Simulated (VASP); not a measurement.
Write the native input for VASP 6.6.1 that does the following.

- Task: single point
- Functional: r2SCAN
- Potentials or basis: VASP PAW PBE potentials, release 64 (Sr_sv)
- Cutoff: 520 eV
- k mesh: 6 × 6 × 6
- Occupations: gaussian, width 0.1 eV
- Spin: no spin polarisation
- Dipole correction: no
- Further INCAR settings: ALGO = Normal; EDIFF = 1e-06; NBANDS = 11

The system is Sr.

```
CELL_PARAMETERS angstrom
2.30762 1.33231 2.97990
-2.30762 1.33231 2.97990
0.00000 -2.66461 2.97990
ATOMIC_POSITIONS crystal
Sr 0.00000 0.00000 0.00000
```

The cell was built by a generator and needn't be a form met in nature.

The input as run:

POSCAR

```
Sr
1.0
    2.3076229126      1.3323067098      2.9799007110
   -2.3076229126      1.3323067098      2.9799007110
    0.0000000000     -2.6646134195      2.9799007110
Sr
1
Direct
    0.0000000000      0.0000000000      0.0000000000
```

INCAR.step1

```
PREC = Accurate
ENCUT = 520
ISMEAR = 0
SIGMA = 0.1
LREAL = False
LASPH = True
NELM = 100
NBANDS = 11
GGA = PE
ALGO = Normal
EDIFF = 1E-4
LWAVE = True
LCHARG = False
```

INCAR.step2

```
PREC = Accurate
ENCUT = 520
EDIFF = 1E-6
ISMEAR = 0
SIGMA = 0.1
LREAL = False
LASPH = True
NELM = 100
ALGO = Normal
ISIF = 2
LWAVE = False
LCHARG = True
METAGGA = R2SCAN
LMIXTAU = True
LELF = True
LVHAR = True
NBANDS = 11
ISTART = 1
```

KPOINTS

```
regular mesh
0
Gamma
  6 6 6
```

Potentials or basis: VASP PAW PBE potentials, release 64 (Sr_sv).

Command:

```sh
$ cat potpaw_PBE.64/Sr_sv/POTCAR > POTCAR
$ cp INCAR.step1 INCAR
$ mpirun -np 1 vasp_std > vasp.out
$ cp INCAR.step2 INCAR
$ mpirun -np 1 vasp_std > vasp.out
```

It gave:

```json
{"Pressure": "0.4 GPa", "Band gap on the k mesh": "none (metal or under the smearing width)"}
```

Caveat: the PAW data sets were made with another functional, which shifts forces and pressure a little.

It took 27 s on 1 thread of Intel(R) Xeon(R) 6975P-C (Granite Rapids), on a shared host, peak memory 0.17 GiB.
